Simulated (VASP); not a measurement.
# DyScO3 (Pnma) in VASP: phonons with PBEsol

Aim: the phonons of DyScO3 with PBEsol.

Everything below comes from runs of VASP 6.6.1. Logs are shortened: lines on timing, memory, paths and dates and some standing lists are left out, and cuts for length are marked.

## Step 1: Starting point

The structure is orthorhombic, space group Pnma (No. 62). Conventional cell: a = 5.690 Å, b = 7.864 Å, c = 5.385 Å, α = 90.00°, β = 90.00°, γ = 90.00°. Dy (site symmetry m) is surrounded by 6 O at 2.21 to 2.52 Å. Around Sc (site symmetry -1) lie 6 O at 2.07 to 2.11 Å. Around O (site symmetry 1) lie 2 Sc at 2.07 to 2.09 Å and 1 Dy at 2.24 Å. O (site symmetry m) has 2 Sc at 2.11 Å and 2 Dy at 2.21 to 2.31 Å as nearest neighbours.

The cell was built by a generator and needn't be a form met in nature.

## Step 2: Phonons, PBEsol

The input, POSCAR:

```
DyScO3
1.0
    5.6899680000      0.0000000000      0.0000000000
    0.0000000000      7.8638720000      0.0000000000
    0.0000000000      0.0000000000      5.3852240000
Dy Sc O
4 4 12
Direct
    0.9354470000      0.2500000000      0.0207660000
    0.0645530000      0.7500000000      0.9792340000
    0.5645530000      0.7500000000      0.5207660000
    0.4354470000      0.2500000000      0.4792340000
    0.5000000000      0.0000000000      1.0000000000
    0.5000000000      0.5000000000      1.0000000000
    0.0000000000      0.0000000000      0.5000000000
    0.0000000000      0.5000000000      0.5000000000
    0.3065150000      0.9315520000      0.6904290000
    0.6934850000      0.4315520000      0.3095710000
    0.1934850000      0.0684480000      0.1904290000
    0.8065150000      0.5684480000      0.8095710000
    0.6934850000      0.0684480000      0.3095710000
    0.3065150000      0.5684480000      0.6904290000
    0.8065150000      0.9315520000      0.8095710000
    0.1934850000      0.4315520000      0.1904290000
    0.5563980000      0.2500000000      0.8689340000
    0.4436020000      0.7500000000      0.1310660000
    0.9436020000      0.7500000000      0.3689340000
    0.0563980000      0.2500000000      0.6310660000
```

The input, INCAR.step1:

```
SYSTEM = DyScO3
PREC = Accurate
ENCUT = 600
EDIFF = 1E-8
ISMEAR = 0
SIGMA = 0.05
LREAL = .FALSE.
LASPH = .TRUE.
NELM = 150
ALGO = Normal
ISIF = 3
LWAVE = .FALSE.
LCHARG = .FALSE.
GGA = PS
IBRION = 2
NSW = 40
EDIFFG = -0.002
```

The input, INCAR.step2:

```
SYSTEM = DyScO3
PREC = Accurate
ENCUT = 600
EDIFF = 1E-8
ISMEAR = 0
SIGMA = 0.05
LREAL = .FALSE.
LASPH = .TRUE.
NELM = 150
ALGO = Normal
ISIF = 2
LWAVE = .FALSE.
LCHARG = .FALSE.
GGA = PS
IBRION = 8
NSW = 1
LEPSILON = .TRUE.
```

The input, KPOINTS:

```
Automatic mesh
0
G
  3 2 3
  0 0 0
```

Potentials or basis: VASP PAW PBE potentials, release 64 (Dy_3, Sc_sv, O), 4f in core.

Run with:

```sh
$ cat potpaw_PBE.64/Dy_3/POTCAR potpaw_PBE.64/Sc_sv/POTCAR potpaw_PBE.64/O/POTCAR > POTCAR
$ cp INCAR.step1 INCAR
$ mpirun -np 1 vasp_std > vasp.out
$ cp CONTCAR POSCAR
$ cp INCAR.step2 INCAR
$ mpirun -np 1 vasp_std > vasp.out
```

OUTCAR:

```text
SYSTEM = DyScO3
   PREC = Accurate
   ENCUT = 600
   EDIFF = 1E-8
   ISMEAR = 0
   LREAL = .FALSE.
   LASPH = .TRUE.
   NELM = 150
   ISIF = 2
   GGA = PS
   IBRION = 8
   NSW = 1
   LEPSILON = .TRUE.

 ion  position               nearest neighbor table
   1  0.936  0.250  0.021-  20 2.21  16 2.24  11 2.24  17 2.31  13 2.52  10 2.52  15 2.85  12 2.85
                             5 3.17   6 3.17   7 3.27   8 3.27   7 3.45   8 3.45   4 3.77   4 3.77
   2  0.064  0.750  0.979-  19 2.21  15 2.24  12 2.24  18 2.31  14 2.52   9 2.52  11 2.85  16 2.85
                             5 3.17   6 3.17   7 3.27   8 3.27   7 3.45   8 3.45   3 3.77   3 3.77
   3  0.564  0.750  0.521-  18 2.21  14 2.24   9 2.24  19 2.31  12 2.52  15 2.52  10 2.85  13 2.85
                             7 3.17   8 3.17   5 3.27   6 3.27   5 3.45   6 3.45   2 3.77   2 3.77
   4  0.436  0.250  0.479-  17 2.21  13 2.24  10 2.24  20 2.31  11 2.52  16 2.52  14 2.85   9 2.85
                             7 3.17   8 3.17   5 3.27   6 3.27   5 3.45   6 3.45   1 3.77   1 3.77
   5  0.500  0.000  0.000-   9 2.07  13 2.07  11 2.09  15 2.09  17 2.11  18 2.11   1 3.17   2 3.17
                             3 3.27   4 3.27   3 3.45   4 3.45
   6  0.500  0.500  0.000-  10 2.07  14 2.07  12 2.09  16 2.09  17 2.11  18 2.11   1 3.17   2 3.17
                             3 3.27   4 3.27   3 3.45   4 3.45
   7  0.000  0.000  0.500-  11 2.07  15 2.07  13 2.09   9 2.09  19 2.11  20 2.11   3 3.17   4 3.17
                             1 3.27   2 3.27   1 3.45   2 3.45
   8  0.000  0.500  0.500-  12 2.07  16 2.07  14 2.09  10 2.09  19 2.11  20 2.11   3 3.17   4 3.17
[... 1239 lines left out ...]
 17X     1.125451    0.000000    0.436190   -0.454042    0.000000   -0.070743    0.435243    0.000000    0.053834    1.266145    0.000000    1.272746    1.072345    0.266293    0.132300    1.072345   -0.266293    0.132300   -0.530294    0.117058    0.142461   -0.530294   -0.117058    0.142461    0.217674    0.493401    0.234215   -0.364559    0.271340    0.425447    1.224450   -0.200683   -0.116124    0.243199    0.792381   -0.100982   -0.364559   -0.271340    0.425447    0.217674   -0.493401    0.234215    0.243199   -0.792381   -0.100982    1.224450    0.200683   -0.116124   -8.179136    0.000000   -2.583961    0.239982    0.000000   -0.202412    0.084477    0.000000   -0.045159    1.756249    0.000000   -0.295128
 17Y     0.000000    2.183467    0.000000    0.000000   -1.144946    0.000000    0.000000   -1.291628    0.000000    0.000000    2.238803    0.000000   -0.051084    1.724963   -0.154833    0.051084    1.724963    0.154833    0.217846    0.046161   -0.321485   -0.217846    0.046161    0.321485    0.666877    1.145007    0.642684    0.398150    0.011211    0.987024    0.713656   -0.347161   -0.436376    1.211132    1.623195   -0.290213   -0.398150    0.011211   -0.987024   -0.666877    1.145007   -0.642684   -1.211132    1.623195    0.290213   -0.713656   -0.347161    0.436376    0.000000  -13.536077    0.000000    0.000000    3.278927    0.000000    0.000000    0.612975    0.000000    0.000000   -0.748274    0.000000
 17Z     0.541249    0.000000    1.007976    0.079612    0.000000    0.241867    0.119579    0.000000   -0.359235    1.429183    0.000000    2.721588    0.070050   -0.667024    1.236139    0.070050    0.667024    1.236139   -0.204349   -0.338065   -0.424837   -0.204349    0.338065   -0.424837    0.144200    0.483375   -0.134064    0.134101    0.338870    1.881260   -0.038120   -0.039510    0.904235    0.034385   -0.226679   -0.201093    0.134101   -0.338870    1.881260    0.144200   -0.483375   -0.134064    0.034385    0.226679   -0.201093   -0.038120    0.039510    0.904235   -2.583291    0.000000  -10.532110   -0.206017    0.000000    0.442033    0.046349    0.000000    0.039295    0.292799    0.000000   -0.084696
 18X    -0.454042    0.000000   -0.070743    1.125451    0.000000    0.436190    1.266145    0.000000    1.272746    0.435243    0.000000    0.053834    1.072345    0.266293    0.132300    1.072345   -0.266293    0.132300   -0.530294    0.117058    0.142461   -0.530294   -0.117058    0.142461   -0.364559   -0.271340    0.425447    0.217674   -0.493401    0.234215    0.243199   -0.792381   -0.100982    1.224450    0.200683   -0.116124    0.217674    0.493401    0.234215   -0.364559    0.271340    0.425447    1.224450   -0.200683   -0.116124    0.243199    0.792381   -0.100982    0.239982    0.000000   -0.202412   -8.179136    0.000000   -2.583961    1.756249    0.000000   -0.295128    0.084477    0.000000   -0.045159
 18Y     0.000000   -1.144946    0.000000    0.000000    2.183467    0.000000    0.000000    2.238803    0.000000    0.000000   -1.291628    0.000000   -0.051084    1.724963   -0.154833    0.051084    1.724963    0.154833    0.217846    0.046161   -0.321485   -0.217846    0.046161    0.321485   -0.398150    0.011211   -0.987024   -0.666877    1.145007   -0.642684   -1.211132    1.623195    0.290213   -0.713656   -0.347161    0.436376    0.666877    1.145007    0.642684    0.398150    0.011211    0.987024    0.713656   -0.347161   -0.436376    1.211132    1.623195   -0.290213    0.000000    3.278927    0.000000    0.000000  -13.536077    0.000000    0.000000   -0.748274    0.000000    0.000000    0.612975    0.000000
 18Z     0.079612    0.000000    0.241867    0.541249    0.000000    1.007976    1.429183    0.000000    2.721588    0.119579    0.000000   -0.359235    0.070050   -0.667024    1.236139    0.070050    0.667024    1.236139   -0.204349   -0.338065   -0.424837   -0.204349    0.338065   -0.424837    0.134101   -0.338870    1.881260    0.144200   -0.483375   -0.134064    0.034385    0.226679   -0.201093   -0.038120    0.039510    0.904235    0.144200    0.483375   -0.134064    0.134101    0.338870    1.881260   -0.038120   -0.039510    0.904235    0.034385   -0.226679   -0.201093   -0.206017    0.000000    0.442033   -2.583291    0.000000  -10.532110    0.292799    0.000000   -0.084696    0.046349    0.000000    0.039295
 19X     0.435243    0.000000   -0.053834    1.266145    0.000000   -1.272746    1.125451    0.000000   -0.436190   -0.454042    0.000000    0.070743   -0.530294    0.117058   -0.142461   -0.530294   -0.117058   -0.142461    1.072345    0.266293   -0.132300    1.072345   -0.266293   -0.132300    1.224450   -0.200683    0.116124    0.243199    0.792381    0.100982    0.217674    0.493401   -0.234215   -0.364559    0.271340   -0.425447    0.243199   -0.792381    0.100982    1.224450    0.200683    0.116124   -0.364559   -0.271340   -0.425447    0.217674   -0.493401   -0.234215    0.084477    0.000000    0.045159    1.756249    0.000000    0.295128   -8.179136    0.000000    2.583961    0.239982    0.000000    0.202412
 19Y     0.000000   -1.291628    0.000000    0.000000    2.238803    0.000000    0.000000    2.183467    0.000000    0.000000   -1.144946    0.000000    0.217846    0.046161    0.321485   -0.217846    0.046161   -0.321485   -0.051084    1.724963    0.154833    0.051084    1.724963   -0.154833    0.713656   -0.347161    0.436376    1.211132    1.623195    0.290213    0.666877    1.145007   -0.642684    0.398150    0.011211   -0.987024   -1.211132    1.623195   -0.290213   -0.713656   -0.347161   -0.436376   -0.398150    0.011211    0.987024   -0.666877    1.145007    0.642684    0.000000    0.612975    0.000000    0.000000   -0.748274    0.000000    0.000000  -13.536077    0.000000    0.000000    3.278927    0.000000
 19Z    -0.119579    0.000000   -0.359235   -1.429183    0.000000    2.721588   -0.541249    0.000000    1.007976   -0.079612    0.000000    0.241867    0.204349    0.338065   -0.424837    0.204349   -0.338065   -0.424837   -0.070050    0.667024    1.236139   -0.070050   -0.667024    1.236139    0.038120    0.039510    0.904235   -0.034385    0.226679   -0.201093   -0.144200   -0.483375   -0.134064   -0.134101   -0.338870    1.881260   -0.034385   -0.226679   -0.201093    0.038120   -0.039510    0.904235   -0.134101    0.338870    1.881260   -0.144200    0.483375   -0.134064   -0.046349    0.000000    0.039295   -0.292799    0.000000   -0.084696    2.583291    0.000000  -10.532110    0.206017    0.000000    0.442033
 20X     1.266145    0.000000   -1.272746    0.435243    0.000000   -0.053834   -0.454042    0.000000    0.070743    1.125451    0.000000   -0.436190   -0.530294    0.117058   -0.142461   -0.530294   -0.117058   -0.142461    1.072345    0.266293   -0.132300    1.072345   -0.266293   -0.132300    0.243199   -0.792381    0.100982    1.224450    0.200683    0.116124   -0.364559   -0.271340   -0.425447    0.217674   -0.493401   -0.234215    1.224450   -0.200683    0.116124    0.243199    0.792381    0.100982    0.217674    0.493401   -0.234215   -0.364559    0.271340   -0.425447    1.756249    0.000000    0.295128    0.084477    0.000000    0.045159    0.239982    0.000000    0.202412   -8.179136    0.000000    2.583961
 20Y     0.000000    2.238803    0.000000    0.000000   -1.291628    0.000000    0.000000   -1.144946    0.000000    0.000000    2.183467    0.000000    0.217846    0.046161    0.321485   -0.217846    0.046161   -0.321485   -0.051084    1.724963    0.154833    0.051084    1.724963   -0.154833   -1.211132    1.623195   -0.290213   -0.713656   -0.347161   -0.436376   -0.398150    0.011211    0.987024   -0.666877    1.145007    0.642684    0.713656   -0.347161    0.436376    1.211132    1.623195    0.290213    0.666877    1.145007   -0.642684    0.398150    0.011211   -0.987024    0.000000   -0.748274    0.000000    0.000000    0.612975    0.000000    0.000000    3.278927    0.000000    0.000000  -13.536077    0.000000
 20Z    -1.429183    0.000000    2.721588   -0.119579    0.000000   -0.359235   -0.079612    0.000000    0.241867   -0.541249    0.000000    1.007976    0.204349    0.338065   -0.424837    0.204349   -0.338065   -0.424837   -0.070050    0.667024    1.236139   -0.070050   -0.667024    1.236139   -0.034385   -0.226679   -0.201093    0.038120   -0.039510    0.904235   -0.134101    0.338870    1.881260   -0.144200    0.483375   -0.134064    0.038120    0.039510    0.904235   -0.034385    0.226679   -0.201093   -0.144200   -0.483375   -0.134064   -0.134101   -0.338870    1.881260   -0.292799    0.000000   -0.084696   -0.046349    0.000000    0.039295    0.206017    0.000000    0.442033    2.583291    0.000000  -10.532110

 Eigenvectors and eigenvalues of the dynamical matrix
   1 f  =   19.824167 THz   124.558917 2PiTHz  661.263043 cm-1    81.986131 meV
   2 f  =   19.740010 THz   124.030143 2PiTHz  658.455869 cm-1    81.638086 meV
   3 f  =   17.885406 THz   112.377320 2PiTHz  596.592928 cm-1    73.968063 meV
   4 f  =   16.549720 THz   103.984960 2PiTHz  552.039253 cm-1    68.444113 meV
   5 f  =   16.138696 THz   101.402417 2PiTHz  538.328950 cm-1    66.744253 meV
   6 f  =   16.123447 THz   101.306606 2PiTHz  537.820306 cm-1    66.681190 meV
[... 31 lines left out ...]
  38 f  =    8.295016 THz    52.119120 2PiTHz  276.691935 cm-1    34.305412 meV
  39 f  =    7.428389 THz    46.673947 2PiTHz  247.784398 cm-1    30.721336 meV

 MACROSCOPIC STATIC DIELECTRIC TENSOR IONIC CONTRIBUTION
 ------------------------------------------------------
          17.455932    -0.000000     0.000000
          -0.000000    28.135128    -0.000000
           0.000000    -0.000000    20.888841
 ------------------------------------------------------

 ELASTIC MODULI CONTR FROM IONIC RELAXATION (kBar)
 Direction    XX          YY          ZZ          XY          YZ          ZX
 --------------------------------------------------------------------------------
 XX        -208.6169    147.4908    169.7790     -0.0000      0.0000      0.0000
 YY         147.4908   -432.9092     30.1034      0.0000     -0.0000     -0.0000
 ZZ         169.7790     30.1034   -587.2745      0.0000     -0.0000     -0.0000
 XY          -0.0000      0.0000      0.0000   -122.2831      0.0000     -0.0000
 YZ           0.0000      0.0000     -0.0000      0.0000   -282.9350      0.0000
 ZX           0.0000     -0.0000     -0.0000     -0.0000     -0.0000   -270.6079
 --------------------------------------------------------------------------------

 PIEZOELECTRIC TENSOR IONIC CONTR  for field in x, y, z        (C/m^2)
          XX          YY          ZZ          XY          YZ          ZX
  --------------------------------------------------------------------------------
  x    -0.00000    -0.00000    -0.00000     0.00000     0.00000    -0.00000
  y    -0.00000    -0.00000     0.00000    -0.00000     0.00000     0.00000
  z     0.00000     0.00000    -0.00000    -0.00000    -0.00000     0.00000
```

Run time: 3 h. Hardware: 1 thread of Intel Xeon 6975P-C (Granite Rapids), shared host; peak memory 1.1 GiB.

What came out:

```
Relaxed volume                                          : 12.06 Å³/atom
Relaxed cell                                            : a = 5.689 Å, b = 7.867 Å, c = 5.387 Å, α = 90.00°, β = 90.00°, γ = 90.00°
Space group after relaxing (to 0.05 Å)                  : Pnma (No. 62)
Electronic dielectric tensor (diagonal)                 : 4.89, 4.64, 4.89
Born charges (mean of the diagonal)                     : Dy +3.82; Sc +4.05; O -2.62, -2.64 e
Highest phonon frequency at Γ, LO-TO splitting left out : 661 cm⁻¹
```

The path:
```csv
step,energy change (eV),largest force (eV/Å),pressure (GPa),volume (Å³)
1,0.0000,0.0092,0.12,240.96
2,0.0000,0.0085,-0.17,241.29
3,-0.0001,0.0085,-0.01,241.10
4,-0.0001,0.0085,-0.05,241.12
5,-0.0001,0.0085,-0.04,241.11
6,-0.0001,0.0085,-0.03,241.10
7,-0.0001,0.0085,-0.02,241.10
8,-0.0001,0.0074,-0.03,241.11
9,-0.0001,0.0070,0.01,241.13
10,-0.0001,0.0068,-0.03,241.12
11,-0.0001,0.0067,-0.03,241.13
12,-0.0001,0.0068,0.06,241.13
13,-0.0001,0.0070,0.01,241.13
14,-0.0002,0.0062,-0.04,241.15
15,-0.0002,0.0060,-0.05,241.16
16,-0.0002,0.0050,0.06,241.07
17,-0.0002,0.0052,0.01,241.09
18,-0.0002,0.0051,0.01,241.09
19,-0.0002,0.0051,0.03,241.08
20,-0.0002,0.0032,0.01,241.09
21,-0.0002,0.0057,0.01,241.10
22,-0.0002,0.0039,-0.02,241.13
23,-0.0002,0.0038,-0.02,241.13
24,-0.0002,0.0015,0.00,241.12
```

Final structure:
```cif
data_structure
_symmetry_space_group_name_H-M 'P 1'
_symmetry_Int_Tables_number 1
_cell_length_a 5.6887
_cell_length_b 7.8674
_cell_length_c 5.3874
_cell_angle_alpha 90.000
_cell_angle_beta 90.000
_cell_angle_gamma 90.000
_cell_volume 241.12
loop_
_atom_site_label
_atom_site_type_symbol
_atom_site_fract_x
_atom_site_fract_y
_atom_site_fract_z
_atom_site_occupancy
Dy1 Dy 0.93590 0.25000 0.02090 1
Dy2 Dy 0.06410 0.75000 0.97910 1
Dy3 Dy 0.56410 0.75000 0.52090 1
Dy4 Dy 0.43590 0.25000 0.47910 1
Sc1 Sc 0.50000 0.00000 0.00000 1
Sc2 Sc 0.50000 0.50000 0.00000 1
Sc3 Sc 0.00000 0.00000 0.50000 1
Sc4 Sc 0.00000 0.50000 0.50000 1
O1 O 0.30615 0.93144 0.69087 1
O2 O 0.69385 0.43144 0.30913 1
O3 O 0.19385 0.06856 0.19087 1
O4 O 0.80615 0.56856 0.80913 1
O5 O 0.69385 0.06856 0.30913 1
O6 O 0.30615 0.56856 0.69087 1
O7 O 0.80615 0.93144 0.80913 1
O8 O 0.19385 0.43144 0.19087 1
O9 O 0.55678 0.25000 0.86888 1
O10 O 0.44322 0.75000 0.13112 1
O11 O 0.94322 0.75000 0.36888 1
O12 O 0.05678 0.25000 0.63112 1
```

Phonon frequencies in cm⁻¹ (negative: imaginary):
```tsv
q point	frequencies
(0.000, 0.000, 0.000)	0 0 0 75 94 100 109 109 110 113 113 123 152 158 167 186 196 214 215 235 243 248 277 280 282 285 297 308 320 331 332 341 343 349 369 378 382 387 390 430 435 438 439 446 459 461 466 468 474 496 496 500 505 511 538 538 552 597 658 661
```

Electronic dielectric tensor:
```
4.89 0.00 0.00
0.00 4.64 0.00
0.00 0.00 4.89
```

Born effective charge tensors (e):
atom 1, Dy
```
4.01 0.00 0.13
0.00 3.43 0.00
0.24 0.00 4.02
```
atom 2, Dy
```
4.01 0.00 0.13
0.00 3.43 0.00
0.24 0.00 4.02
```
atom 3, Dy
```
 4.01  0.00 -0.13
 0.00  3.43  0.00
-0.24  0.00  4.02
```
atom 4, Dy
```
 4.01  0.00 -0.13
 0.00  3.43  0.00
-0.24  0.00  4.02
```
atom 5, Sc
```
 4.15  0.11 -0.09
 0.15  3.94  0.05
-0.20  0.26  4.06
```
atom 6, Sc
```
 4.15 -0.11 -0.09
-0.15  3.94 -0.05
-0.20 -0.26  4.06
```
atom 7, Sc
```
 4.15  0.11  0.09
 0.15  3.94 -0.05
 0.20 -0.26  4.06
```
atom 8, Sc
```
 4.15 -0.11  0.09
-0.15  3.94  0.05
 0.20  0.26  4.06
```
atom 9, O
```
-2.98  0.22 -0.43
 0.24 -2.17 -0.04
-0.40  0.01 -2.70
```
atom 10, O
```
-2.98 -0.22 -0.43
-0.24 -2.17  0.04
-0.40 -0.01 -2.70
```
atom 11, O
```
-2.98  0.22  0.43
 0.24 -2.17  0.04
 0.40 -0.01 -2.70
```
atom 12, O
```
-2.98 -0.22  0.43
-0.24 -2.17 -0.04
 0.40  0.01 -2.70
```
atom 13, O
```
-2.98  0.22 -0.43
 0.24 -2.17 -0.04
-0.40  0.01 -2.70
```
atom 14, O
```
-2.98 -0.22 -0.43
-0.24 -2.17  0.04
-0.40 -0.01 -2.70
```
atom 15, O
```
-2.98  0.22  0.43
 0.24 -2.17  0.04
 0.40 -0.01 -2.70
```
atom 16, O
```
-2.98 -0.22  0.43
-0.24 -2.17 -0.04
 0.40  0.01 -2.70
```
atom 17, O
```
-2.20  0.00 -0.48
 0.00 -3.03  0.00
-0.42  0.00 -2.68
```
atom 18, O
```
-2.20  0.00 -0.48
 0.00 -3.03  0.00
-0.42  0.00 -2.68
```
atom 19, O
```
-2.20  0.00  0.48
 0.00 -3.03  0.00
 0.42  0.00 -2.68
```
atom 20, O
```
-2.20  0.00  0.48
 0.00 -3.03  0.00
 0.42  0.00 -2.68
```

Caveat: the k mesh is coarse (spacing up to 0.40 Å⁻¹), so the values aren't converged; the PAW data sets were made with another functional, which shifts forces and pressure a little; the 4f electrons are frozen in the core as for a trivalent ion, so they carry no moment and show no levels; the run has no spin polarisation.
